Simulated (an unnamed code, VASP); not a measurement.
# Cross-check of Al27BN27 (start site: B_i (void)) between VASP and the unnamed code

One calculation is typed for both programs; each brings its own data sets. How far apart do they land? The cell is taken from a series of runs on this material, whose earlier steps may have relaxed, scaled, displaced or heated it; both programs get it as it stands.

Method: plane waves, with VASP 6.6.1 beside it; r2SCAN, in the unnamed code.

## 1. The starting structure

The cell holds 55 atoms: 27 Al, 27 N and 1 B. Its edges and angles: a = 9.269 Å, b = 9.269 Å, c = 9.269 Å, α = 60.0°, β = 60.0°, γ = 60.0°. It derives from AlN (AlN (F-43m)). Nearest the centre at fractional (0.167, 0.833, 0.833): B55 at 0.66 Å, N36 at 1.66 Å, N34 at 1.67 Å, N45 at 1.68 Å, N30 at 1.98 Å, Al1 at 2.23 Å, Al12 at 2.24 Å, Al3 at 2.24 Å.

As a file:

```cif
data_structure
_symmetry_space_group_name_H-M 'P 1'
_symmetry_Int_Tables_number 1
_cell_length_a 9.2690
_cell_length_b 9.2690
_cell_length_c 9.2690
_cell_angle_alpha 60.000
_cell_angle_beta 60.000
_cell_angle_gamma 60.000
_cell_volume 563.10
loop_
_atom_site_label
_atom_site_type_symbol
_atom_site_fract_x
_atom_site_fract_y
_atom_site_fract_z
_atom_site_occupancy
Al1 Al 0.99628 0.01311 0.99377 1
Al2 Al 0.99873 0.00285 0.33158 1
Al3 Al 0.99605 0.01350 0.66171 1
Al4 Al 0.99956 0.33059 0.99979 1
Al5 Al 0.99932 0.33075 0.33466 1
Al6 Al 0.99654 0.34339 0.66212 1
Al7 Al 0.98523 0.64904 0.01470 1
Al8 Al 0.99907 0.66782 0.33295 1
Al9 Al 0.99844 0.66753 0.66407 1
Al10 Al 0.33364 0.00134 0.99932 1
Al11 Al 0.33353 0.00134 0.33080 1
Al12 Al 0.32814 0.01310 0.66193 1
Al13 Al 0.33241 0.33610 0.99810 1
Al14 Al 0.33422 0.33043 0.33492 1
Al15 Al 0.33414 0.33057 0.66523 1
Al16 Al 0.35033 0.64829 0.01594 1
Al17 Al 0.33444 0.66485 0.33285 1
Al18 Al 0.34908 0.64898 0.65089 1
Al19 Al 0.66509 0.00135 0.99922 1
Al20 Al 0.66607 0.00262 0.33174 1
Al21 Al 0.66590 0.00284 0.66442 1
Al22 Al 0.66931 0.33042 0.99986 1
Al23 Al 0.66670 0.33319 0.33238 1
Al24 Al 0.66904 0.33072 0.66499 1
Al25 Al 0.66721 0.66484 0.00009 1
Al26 Al 0.66698 0.66510 0.33264 1
Al27 Al 0.66741 0.66778 0.66468 1
N28 N 0.08450 0.08223 0.08224 1
N29 N 0.08419 0.08230 0.41655 1
N30 N 0.07973 0.09523 0.74537 1
N31 N 0.08228 0.40939 0.08679 1
N32 N 0.08338 0.42177 0.41115 1
N33 N 0.08339 0.42177 0.74906 1
N34 N 0.09416 0.75738 0.05370 1
N35 N 0.08386 0.75180 0.41473 1
N36 N 0.09468 0.75865 0.76036 1
N37 N 0.41657 0.08476 0.08228 1
N38 N 0.41692 0.08201 0.41685 1
N39 N 0.41654 0.08222 0.75021 1
N40 N 0.42152 0.40860 0.08717 1
N41 N 0.41628 0.41667 0.41638 1
N42 N 0.42114 0.40934 0.74799 1
N43 N 0.41896 0.75012 0.08462 1
N44 N 0.41853 0.75031 0.41228 1
N45 N 0.38804 0.75737 0.75982 1
N46 N 0.75118 0.08201 0.08261 1
N47 N 0.75003 0.08417 0.41576 1
N48 N 0.75088 0.08227 0.74988 1
N49 N 0.75068 0.41668 0.08198 1
N50 N 0.75039 0.41690 0.41609 1
N51 N 0.74554 0.42174 0.74904 1
N52 N 0.74660 0.75030 0.08421 1
N53 N 0.74945 0.75173 0.41510 1
N54 N 0.74908 0.75180 0.74954 1
B55 B 0.19632 0.74676 0.86197 1
```

## 2. The unnamed code: single point, r2SCAN

The unnamed code runs on its PAW soft_1 files.

A single point takes one fixed geometry, so differences don't come from the geometry; what else differs is listed under the comparison.

The input, input.yaml:

```yaml
crystal:
  checkpoint: "../qp2_M1.relax.run"
  host: checkpoint
basis:
  ecutwfc: 500
  xc_grid: 2
hamiltonian:
  xc: r2scan
  pseudopotentials: { kind: paw, paw: { folder: soft_1 } }
kpoints:
  mp_grid: { grid: [2, 2, 2], shift: [0.5, 0.5, 0.5] }
scf:
  occupations: { method: fermi_dirac, width: 0.01 }
  max_iter: 60
output:
  forces: true
  eigenvalues: true
  charged_corrections: { defect_position: [0.166667, 0.833333, 0.833333] }
checkpoint:
  read: "../qp2_M1.relax.run"
  write: "../qp2_M1.point_neutral.run"
  compress: false
  write_wavefunctions: false
  write_every: 100000
magnetization:
  spin_polarized: true
  initial_magnetization: 1
  spin_locking: { lock_magnetization: hard }
```

The run is started by

```bash
dft run input.yaml --threads 4 --pin off --max-ram 7536MiB --backend cpu --events-out ev --progress --plain --runs-dir out
```

Numbers of over 12 decimals in the logs are rounded to 6 here.

Output:

```text
Warning: This run holds its total moment fixed (magnetization.spin_locking.lock_magnetization: hard) and mixes its density by anderson or broyden (scf.mixing.algorithm, typed or taken by auto). Slabs with a fixed moment have converged under broyden above another state at the same moment, at the default mixing steps and at smaller ones, and under scf.lower_state_search: standard, light or off a state that such a mixer [...]
checkpoint.read: neither the saved density nor the saved orbitals are used: the state is of another total charge, and does not settle where this run's electrons and spins go. The run starts from its atoms. Which states do: the manual's quickstart, A charge series.
crystal.checkpoint: the structure is that of <dir>, a `relax` run, at its step 11: its result, under r2scan at a charge of 2 e; 55 atoms read, 1 with a starting moment; this deck's charge is 0 e; this run starts in the magnetic order that was found there; no density is read with it (checkpoint.read); crystal.structure_sha256 for this input is
Engine: dft, aarch64-unknown-linux-gnu
Pseudopotentials: kind: paw
Pseudopotential: Al, paw, valence charge 3, recommended cutoff 500 eV (meta_gga), soft_1/Al.paw
Pseudopotential: N, paw, valence charge 5, recommended cutoff 500 eV (meta_gga), soft_1/N.paw
Pseudopotential: B, paw, valence charge 3, recommended cutoff 500 eV (meta_gga), soft_1/B.paw
Functional definition: r2SCAN
  parameter k0 = 0.174
  parameter k1 = 0.065
  parameter a1 = 4.9479
  exchange = r2scan_x(k0 = k0, k1 = k1, a1 = a1)
  correlation = r2scan_c
Crystal: 55 atoms, lattice volume = 563.102 Å³
Basis set: ecut = 500 eV, 14331 PW (Γ), exchange–correlation on 144×144×144 points (8 copies of the dense FFT grid, shifted against one another)
Bands: 165, of which v1, the nominal top of the filled ones, is band 110 counted from 1 (109 counted from 0)
Symmetry: 1 space group operations
Space group: P1 (ITA 1), of the structure as read, at distance tolerance 8.3e-5 Å
Magnetic group: BNS 1.1 (UNI 1), of the structure as read, at distance tolerance 8.3e-5 Å
k-points: 4 of 8 (time reversal used)
Non-local potential: Al, projectors of the file, l = 0: 2, l = 1: 2, l = 2: 1
Non-local potential: N, projectors of the file, l = 0: 2, l = 1: 2, l = 2: 1
Non-local potential: B, projectors of the file, l = 0: 2, l = 1: 2, l = 2: 1
PAW form: soft (Blöchl's): semilocal exchange-correlation on the pseudo side does not see the compensation charge
PAW frozen core: Al, regenerated for the run's functional (the file was generated under x = pbe(κ = 0.804, μ = 0.219515), c = pbe(β = 0.066725))
PAW frozen core: N, regenerated for the run's functional (the file was generated under x = pbe(κ = 0.804, μ = 0.219515), c = pbe(β = 0.066725))
PAW frozen core: B, regenerated for the run's functional (the file was generated under x = pbe(κ = 0.804, μ = 0.219515), c = pbe(β = 0.066725))
PAW one-centre angular grid: Al, 302 points (default); XC on 160 Gauss nodes
PAW one-centre angular grid: N, 302 points (default); XC on 160 Gauss nodes
PAW one-centre angular grid: B, 302 points (default); XC on 223 of its mesh's 2233 points in the sphere
Initial density: superposition of atomic densities (chi_scale 0.1, normalization cell, long waves kept (reshape's long-wave potential 0.05 eV rms))
Starting moments: Σ|m| = 1 μB on 1 of 55 sites
Initial wavefunctions: pseudopotential atomic-orbital guess
Functional: x = r2scan, c = r2scan; τ floored in thin density (d = 2e-4 eV/Å³)
SCF iter   1: F=—  HF=-25242.568645 eV  |F-HF|=—  |Δ(HF+E_count)|=         —  Δρ=6.64e-2 (↑6.62e-2 ↓6.64e-2)  dr2=1.23e2  dr2_τ=3.65e0  dr2_m=8.03e-2  M=1.000 μB ∫|m|=1.114 μB  β_m=1.20  ethr=3.10e-3  ⟨swp⟩=6.0  Hψ=5688  notcnv=0  defer=219
preconditioner: auto → Resta (q_TF=auto, 2.331 Å⁻¹)  ε∞=3.3  [insulator: Δε(μ)=0.341 eV  Ē_g=15.346 eV  σ=0.010 eV  W_gap=1.00  n_scr=112 (ndim 8)  ℏωp=23.2 eV  f_vac=0.000  D(μ)=0.00/eV (n_scr^D=0)  ε∞_Penn≈3.3]
spin=Collinear: Resta preconditioning applied to the charge; magnetization (m = ρ↑ − ρ↓) channel mixes plain (no charge-response kernel on spin).
SCF iter   2: F=—  HF=-25218.852465 eV  |F-HF|=—  |Δ(HF+E_count)|=    2.37e1  Δρ=3.41e-2 (↑3.41e-2 ↓3.40e-2)  dr2=3.28e1  dr2_τ=2.77e-1  dr2_m=4.25e-3  M=1.000 μB ∫|m|=1.064 μB  β_m=1.20  ethr=3.10e-3  ⟨swp⟩=3.0  Hψ=2480  notcnv=0  defer=400  κ⁻¹=1.0e0(r=1)
[...]
atom   9  Al     0.06906917    -0.01863211     0.26239697
  atom  10  N     -0.07686103     0.16207494    -0.25118119
  atom  11  Al     0.09420473     0.05565883     0.07975878
  atom  12  N     -0.23828983    -0.02395809    -0.24151929
  atom  13  Al    -0.30540469     0.34817954     0.50470418
  atom  14  N      1.06006445     0.07037483    -0.00583474
  atom  15  Al    -0.24688454    -0.24968961     0.35160414
  atom  16  N      0.01734326    -0.06171002    -0.00820210
  atom  17  Al     0.28634424     0.37737754     0.30560895
  atom  18  N     -0.10689229    -1.09714989    -0.11633597
  atom  19  Al     0.02679789     0.12068889     0.02014446
  atom  20  N     -0.05852844    -0.02455915    -0.05503735
  atom  21  Al    -0.02146245     0.04287445     0.01783513
  atom  22  N     -0.05194472    -0.21357476     0.00960568
  atom  23  Al    -0.20035721     0.27505978    -0.18440786
  atom  24  N      0.09124100    -0.02310679     0.00662687
  atom  25  Al     0.40226509    -0.31268012     0.40641588
  atom  26  N     -0.16426193     0.35955580    -0.16576371
  atom  27  Al     0.10614459    -0.18559856     0.08163440
  atom  28  N     -0.20134803     0.08421050     0.04664709
  atom  29  Al     0.26486321    -0.02731827     0.09089353
  atom  30  N     -0.44067168     0.13655042    -0.20525226
  atom  31  Al    -0.30378185    -0.43615770    -0.30230843
  atom  32  N      0.13529837    -0.00797212     0.14098477
[...]
atom  48  N     -0.25477442     0.17254693    -0.07311601
  atom  49  Al    -0.09886825    -0.09844377     0.15881294
  atom  50  N      0.16776935    -0.20208202    -0.10124980
  atom  51  Al     0.18121773     0.18112106     0.14603559
  atom  52  N     -0.04760056    -0.11716756    -0.03705281
  atom  53  Al     0.33350832    -0.25743724    -0.27655398
  atom  54  N     -0.00636696    -0.06103676     0.01773528
  atom  55  B     -0.65732174     0.52429388    -0.64784574
  max |Σ_I F_I| component: 2.20e-2 eV/Å
--- Band table (eV; the first three rows and the last of 8) ---
  k-point 0 ↑: bands = [... 106 lower, 6.6779, 6.7209, 10.4225, 11.5991, 11.6368, 11.7152, 11.9810, 12.4041, ... 51 higher]
  k-point 1 ↑: bands = [... 106 lower, 6.5778, 6.6540, 10.3719, 11.2182, 11.8594, 12.0973, 12.5251, 12.6263, ... 51 higher]
  k-point 2 ↑: bands = [... 106 lower, 6.5583, 6.6923, 10.4715, 11.2355, 11.8227, 12.0566, 12.4184, 12.5010, ... 51 higher]
  k-point 3 ↓: bands = [... 106 lower, 6.5853, 6.6609, 10.8006, 11.5297, 12.0102, 12.3054, 12.6487, 12.7457, ... 51 higher]
```

The job ended after 2.5 min (4 threads of Arm Neoverse V1, shared host; peak memory 3 GiB).

## 3. VASP: single point, r2SCAN

The same cell, functional, mesh and smearing now go to VASP, with its own data sets.

Lines of VASP's logs that name or quote its potential files are left out.

The input, INCAR:

```
SYSTEM = Al27BN27
PREC = Accurate
ENCUT = 580
EDIFF = 1E-06
NELM = 200
ISMEAR = -1
SIGMA = 0.01
LREAL = Auto
ALGO = Normal
METAGGA = R2SCAN
LASPH = .TRUE.
NBANDS = 152
ISPIN = 2
MAGMOM = 0 0 0 0 0 0 0 0 0 0 0 0 0 0 0 0 0 0 0 0 0 0 0 0 0 0 0 0 0 0 0.01 0 -0 0.02 -0 0.01 -0 0 0 0.01 0 0.01 -0 0 0.02 0 -0 0 0 0 0 0 -0 -0 0.08
LORBIT = 11
LWAVE = .FALSE.
LCHARG = .FALSE.
ISIF = 2
ISYM = 0
NUPDOWN = 1
GGA_COMPAT = .FALSE.
LMIXTAU = .TRUE.
KPAR = 4
```

The input, POSCAR:

```
Al27BN27
1.0
    0.0000000000      6.5541898631      6.5541898631
    6.5541898631      0.0000000000      6.5541898631
    6.5541898631      6.5541898631      0.0000000000
Al N B
27 27 1
Direct
    0.9962800837      0.0131147287      0.9937669021
    0.9987261967      0.0028475974      0.3315842499
    0.9960472406      0.0134961882      0.6617093575
    0.9995607796      0.3305885500      0.9997920309
    0.9993169458      0.3307493601      0.3346630831
    0.9965376963      0.3433857081      0.6621223409
    0.9852297003      0.6490391779      0.0146959042
    0.9990743069      0.6678238168      0.3329499594
    0.9984443679      0.6675322931      0.6640741929
    0.3336385696      0.0013434781      0.9993249388
    0.3335315455      0.0013435816      0.3307965705
    0.3281446662      0.0130988332      0.6619314426
    0.3324133639      0.3360954235      0.9980959522
    0.3342166685      0.3304288686      0.3349236791
    0.3341417328      0.3305731140      0.6652330358
    0.3503307564      0.6482866168      0.0159414647
    0.3344385458      0.6648489720      0.3328523611
    0.3490844199      0.6489791240      0.6508904931
    0.6650936771      0.0013519557      0.9992243907
    0.6660657938      0.0026223068      0.3317388163
    0.6659043349      0.0028384850      0.6644228889
    0.6693060413      0.3304171761      0.9998553635
    0.6666979878      0.3331875674      0.3323785897
    0.6690414683      0.3307220718      0.6649875751
    0.6672107438      0.6648414924      0.0000895871
    0.6669838098      0.6651003802      0.3326399743
    0.6674065992      0.6677838987      0.6646842880
    0.0845020254      0.0822338528      0.0822385745
    0.0841857286      0.0822961281      0.4165457667
    0.0797305740      0.0952296458      0.7453673209
    0.0822844550      0.4093894224      0.0867932829
    0.0833836518      0.4217703416      0.4111529128
    0.0833911909      0.4217694951      0.7490588688
    0.0941629179      0.7573783662      0.0536966603
    0.0838648964      0.7518037269      0.4147275588
    0.0946839908      0.7586482184      0.7603635354
    0.4165718728      0.0847551424      0.0822839454
    0.4169202316      0.0820143811      0.4168506575
    0.4165408986      0.0822248127      0.7502135582
    0.4215221434      0.4085988856      0.0871657017
    0.4162786761      0.4166737931      0.4163806456
    0.4211420567      0.4093418132      0.7479945598
    0.4189633821      0.7501214028      0.0846214806
    0.4185327812      0.7503147433      0.4122804435
    0.3880411780      0.7573702536      0.7598209913
    0.7511795187      0.0820053587      0.0826052687
    0.7500336568      0.0841663868      0.4157557248
    0.7508768660      0.0822744414      0.7498836424
    0.7506825763      0.4166758586      0.0819816861
    0.7503919328      0.4168994610      0.4160853465
    0.7455449764      0.4217411692      0.7490420403
    0.7466031784      0.7503039431      0.0842140233
    0.7494517336      0.7517258319      0.4151008153
    0.7490812568      0.7518010116      0.7495360564
    0.1963213353      0.7467590637      0.8619675708
```

The input, KPOINTS:

```
Points of the shifted mesh
8
Reciprocal
 0.2500000000  0.2500000000  0.2500000000 1
 0.2500000000  0.2500000000  0.7500000000 1
 0.2500000000  0.7500000000  0.2500000000 1
 0.2500000000  0.7500000000  0.7500000000 1
 0.7500000000  0.2500000000  0.2500000000 1
 0.7500000000  0.2500000000  0.7500000000 1
 0.7500000000  0.7500000000  0.2500000000 1
 0.7500000000  0.7500000000  0.7500000000 1
```

PAW data sets: Al, N and B (PBE family, release 64).

The run is started by

```bash
mpirun -np 8 vasp_std
```

Output:

```text
[banner, memory and clock lines left out]
running    8 mpi-ranks, on    1 nodes
[...]
|                                                                             |
|           W    W    AA    RRRRR   N    N  II  N    N   GGGG   !!!           |
|           W    W   A  A   R    R  NN   N  II  NN   N  G    G  !!!           |
|           W    W  A    A  R    R  N N  N  II  N N  N  G       !!!           |
|           W WW W  AAAAAA  RRRRR   N  N N  II  N  N N  G  GGG   !            |
|           WW  WW  A    A  R   R   N   NN  II  N   NN  G    G                |
|           W    W  A    A  R    R  N    N  II  N    N   GGGG   !!!           |
|                                                                             |
|     For optimal performance we recommend to set                             |
|       NCORE = 2 up to number-of-cores-per-socket                            |
|     NCORE specifies how many cores store one orbital (NPAR=cpu/NCORE).      |
|     This setting can greatly improve the performance of VASP for DFT.       |
[...]
|                                                                             |
|     You enforced a specific xc type in the INCAR file but a different       |
|     [... a line on the potential file left out ...]
|     I HOPE YOU KNOW WHAT YOU ARE DOING!                                     |
|                                                                             |

 LDA part: xc-table for (None), standard interpolation
 POSCAR, INCAR and KPOINTS ok, starting setup
[...]
entering main loop
       N       E                     dE             d eps       ncg     rms          rms(c)
DAV:   1     0.873074068255E+03    0.87307E+03   -0.11222E+05  4864   0.147E+03
DAV:   2    -0.523156026105E+03   -0.13962E+04   -0.13327E+04  6024   0.298E+02
DAV:   3    -0.631740042965E+03   -0.10858E+03   -0.10749E+03  5888   0.893E+01
DAV:   4    -0.633436772987E+03   -0.16967E+01   -0.16895E+01  5680   0.116E+01
[...]
DAV:  22    -0.516272769968E+03   -0.18889E-04   -0.10079E-05  5392   0.103E-02    0.540E-03
DAV:  23    -0.516272775937E+03   -0.59689E-05   -0.78906E-06  5184   0.106E-02    0.241E-03
DAV:  24    -0.516272776820E+03   -0.88395E-06   -0.36567E-07  2912   0.226E-03
   1 F= -.51627278E+03 E0= -.51627209E+03  d E =-.136395E-02  mag=     1.0000
```

OUTCAR, selected parts (step 3):

```text
  FREE ENERGIE OF THE ION-ELECTRON SYSTEM (eV)
  ---------------------------------------------------
  free  energy   TOTEN  =      -516.2727768205 eV

  energy  without entropy=     -516.2714128734  energy(sigma->0) =     -516.27209485

 magnetization (x)
# of ion       s       p       d       tot
------------------------------------------
    1        0.002   0.003   0.000   0.006
    2        0.000   0.002   0.000   0.003
    3        0.002   0.003   0.000   0.004
    4        0.000   0.003   0.000   0.003
    5        0.000   0.002   0.000   0.002
    6        0.001   0.002   0.000   0.002
    7        0.000   0.005   0.000   0.005
    8        0.001   0.005   0.000   0.006
    9        0.001   0.005   0.000   0.006
   10        0.000   0.002   0.000   0.002
   11        0.000   0.001   0.000   0.002
   12        0.002   0.003   0.000   0.006
   13        0.000   0.002   0.000   0.002
[...]
--------------------------------------------------
tot          0.058   0.258   0.000   0.316
```

The run ends at a pressure of 2.00 GPa, with forces up to 1.2 eV/Å.

## 4. Comparison

Known differences besides the potentials themselves: VASP starts from the moments at which the unnamed code ended; VASP keeps PBE cores, the unnamed code makes them for the functional; the cutoff is 500 eV in the unnamed code and 580 eV in VASP (PREC = Accurate, projectors in real space); site moments are counted in spheres of each program's own size. Total energies have different zeros and are not compared.

Compared:

```
                             quantity  unnamed  VASP  difference
total moment, fixed by the input (μB)    1.00  1.00        0.00
                   moment on B55 (μB)    0.08  0.15       -0.06
```

Forces on 7 of the 55 atoms, those with the largest forces and the largest differences (eV/Å; atoms numbered as in POSCAR):

```
atom         unnamed x, y, z            VASP x, y, z
 Al7    -0.305, 0.348, 0.505    -0.304, 0.346, 0.516
Al13    0.402, -0.313, 0.406    0.405, -0.301, 0.400
Al18    0.486, 0.355, -0.296    0.519, 0.347, -0.305
 N34    1.060, 0.070, -0.006    1.116, 0.098, -0.034
 N36  -0.107, -1.097, -0.116  -0.141, -1.151, -0.140
 N45     0.005, 0.066, 1.058    -0.031, 0.097, 1.114
 B55   -0.657, 0.524, -0.648   -0.655, 0.524, -0.654
```

The forces differ by 12 meV/Å r.m.s., which is 4.6 % of the r.m.s. force of 0.253 eV/Å (both taken over all components).

## 5. Results

| Item | Value |
| --- | --- |
| r.m.s. force difference (single point, r2SCAN) | 4.6 % of the r.m.s. force |

**Reading.** The r.m.s. force difference is 4.6 % of the r.m.s. force (single point, r2SCAN), beyond the 3 % picked in this series as the mark of a large difference. Such differences can come from data sets, numerical settings and the points named under the comparisons, not from the functional's error against experiment.

[Lines on the potential files, build, host, timing and source positions are cut from VASP's logs without a mark.]

[Logs are printed without paths, hosts, clocks, repeated set-up lines and the standing remarks that a program may print on its own settings, such as how far it seeks lower states.]

[Hosts, paths, dates, database ids (printed as entryN), source tags and the programs' standing remarks are cut or masked in the printed files.]

[VASP runs that did not converge can be left out without a line of their own.]
